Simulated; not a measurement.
# YAs (rocksalt): equation of state

The task here is to estimate one member of a computed series from the others.

Computed with an electronic-structure code (DFT PBE, scalar-relativistic, plane waves, PAW, unless a step's input says otherwise).

### The system as given

Symmetry: Fm-3m, No. 225, cubic system. Conventional cell: a = 5.826 Å, b = 5.826 Å, c = 5.826 Å, α = 90.00°, β = 90.00°, γ = 90.00°. Around Y (site symmetry m-3m) lie 6 As at 2.91 Å. As (site symmetry m-3m) has 6 Y at 2.91 Å in its first shell of neighbours.

Structure file:

```xyz
2
Lattice="0.0000 2.9130 2.9130 2.9130 0.0000 2.9130 2.9130 2.9130 0.0000" Properties=species:S:1:pos:R:3 pbc="T T T"
Y     2.9130    2.9130    2.9130
As    0.0000    0.0000    0.0000
```

An earlier run at PBE left this cell at 24.719 Å³/atom and 0.00 GPa (10×10×10 mesh).

Volume factors to run: 0.980, 1.020, 0.960, 1.040, 1.070, 1.100, 0.945.

Set-up of the first run:

The input, input.yaml:

```yaml
crystal:
  lattice:
    - [0.0, 2.8934709566, 2.8934709566]
    - [2.8934709566, 0.0, 2.8934709566]
    - [2.8934709566, 2.8934709566, 0.0]
  atoms:
    - { symbol: "Y", position: [0.5, 0.5, 0.5] }
    - { symbol: As, position: [0.0, 0.0, 0.0] }
basis:
  ecutwfc: 420
  ecutrho_ratio: 4
kpoints:
  mp_grid: { grid: [10, 10, 10] }
hamiltonian:
  xc: pbe
scf:
  occupations: { method: gaussian, width: 0.05 }
output:
  forces: true
  stress: true
  eigenvalues: true
```

The run is started by

```console
> dft run input.yaml --threads 2 --pin off --max-ram 2662MiB --backend cpu --events-out ev --progress --plain --runs-dir out
```

Among the steps run: Volume × 0.980; Scaling the volume by 1.020; Volume × 0.960; At 1.040 of the relaxed volume; Volume × 1.070; At 1.100 of the relaxed volume; At 0.945 of the relaxed volume.

One of the session's tables, all rows but one given; the rest of the session is left out.

It belongs to the step «The fit». 

| volume (Å³/atom) | energy (meV/atom) | pressure (GPa) |
| --- | --- | --- |
| 23.359 | 19.43 | 4.79 |
| 23.730 | 10.05 | 3.35 |
| 24.225 | 2.45 | 1.60 |
| 24.719 | 0.00 | 0.00 |
| 25.213 | 2.29 | -1.46 |
| 25.708 | 8.86 | -2.78 |
| 26.449 | ? | ? |
| 27.191 | 50.42 | -6.03 |

Estimate the missing values for volume (Å³/atom) = 26.449.

Worked estimate for «energy (meV/atom)». A straight line through the neighbours (25.708, 8.86) and (27.191, 50.42) gives 8.86 + (50.42 − 8.86) × (26.449 − 25.708) / (27.191 − 25.708) = 29.63; a parabola fitted to 3 rows on both sides gives 25.53.

As computed: energy (meV/atom): 25.88; pressure (GPa): -4.53. In «energy (meV/atom)» the line misses by +3.75 and the parabola by -0.35.

Run times: 8 of the runs behind this (PBE single point; inputs of 2 atoms) took 1 to 7.9 s of wall time each (median 1.1 s), on 2 threads of Arm Neoverse V2. The hosts were shared, and the program was a development build.
